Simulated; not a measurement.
Level of theory: DFT PBE, scalar-relativistic, plane waves, PAW. All cells share a 420 eV cutoff and Γ-centred k meshes spaced at most about 0.3 Å⁻¹ (about 0.25 or finer for metals, 2π included). No spin polarisation.

All energies are static (0 K, no zero-point motion).

Two relaxed structures of LaO₄:

A.

```
CELL_PARAMETERS angstrom
-2.19894 2.19894 3.10009
2.19894 -2.19894 3.10009
2.19894 2.19894 -3.10009
ATOMIC_POSITIONS crystal
La 0.00000 0.00000 0.00000
O 0.75000 0.25000 0.50000
O 0.25000 0.75000 0.50000
O 0.40160 0.40160 0.00000
O 0.59840 0.59840 0.00000
```

B.

```
CELL_PARAMETERS angstrom
-3.19725 3.19725 1.66415
3.19725 -3.19725 1.66415
3.19725 3.19725 -1.66415
ATOMIC_POSITIONS crystal
La 0.00000 0.00000 0.00000
O 0.29891 0.23203 0.53094
O 0.23203 0.70109 0.93312
O 0.70109 0.76797 0.46906
O 0.76797 0.29891 0.06688
```

Question: Which form is favoured at zero pressure, and by what margin per atom?

Answer: A is lower, by 78 meV/atom. A has space group I4/mmm (No. 139), 12.0 Å³/atom and no gap on its mesh; B has space group I4/m (No. 87), 13.6 Å³/atom and no gap. Counting O atoms around La (those within 1.25 times the shortest such distance or 1.15 times the sum of covalent radii; a plus sign parts nearer from farther groups), A has La 10 and B has La 4+8. A holds O–O pairs (shortest 1.22 Å, as in O₂); in B the shortest O–O distance is 1.79 Å, near bonding range too. The denser one is the lower, and pressure would at first widen the difference. In A, La has 2 O at 2.49 Å and 8 O at 2.69 Å; O on a site of symmetry -4m2 has 4 O at 2.39 Å and 4 La at 2.69 Å; around O on a site of symmetry 4mm lie 1 O at 1.22 Å, 4 O at 2.39 Å and 1 La at 2.49 Å. In B, around La lie 4 O at 2.42 Å and 8 O at 2.71 Å; O is surrounded by 2 O at 1.79 Å, 1 La at 2.42 Å and 2 La at 2.71 Å. Both come from invented guesses. The lowest form computed isn't among them: it has space group P6/mmm (No. 191), 11.9 Å³/atom and lies 99 meV/atom below the best shown.

In I4/mmm, I4/m an odd number of electrons in the primitive cell allows no gap without spin; a larger cell or a magnetic state could open one. A magnetic state wasn't ruled out in cells without spin, among them I4/mmm, I4/m. Cells relaxed within their symmetry can be saddle points. Some candidate types were left out of the draw beforehand, so a known form may be missing.

The 78 meV/atom preference for A probably reflects how the oxygen bonds. In A, half of the oxygen forms short pairs of 1.22 Å, close to neutral O₂ with its strong multiple bond, while the rest sits apart as oxide-like ions. In B, the coordinates link all the oxygen into evenly spaced zigzag chains, whose 1.79 Å contacts are well beyond a peroxide single bond and so only weakly bonding.

Neither arrangement suits the electron count. La³⁺ supplies three electrons, but two oxide ions beside neutral O₂ would need four, so A is left with holes, probably in O 2p states, consistent with its missing gap. One peroxide and one superoxide group per La would balance the charge, yet neither structure contains that combination. Uniform chains like those in B would be expected to gain energy by breaking into shorter and longer O–O distances, which suggests that its symmetry holds it in an unfavourable bonding pattern. The ordering says nothing about whether LaO₄ would survive against loss of oxygen to La₂O₃.
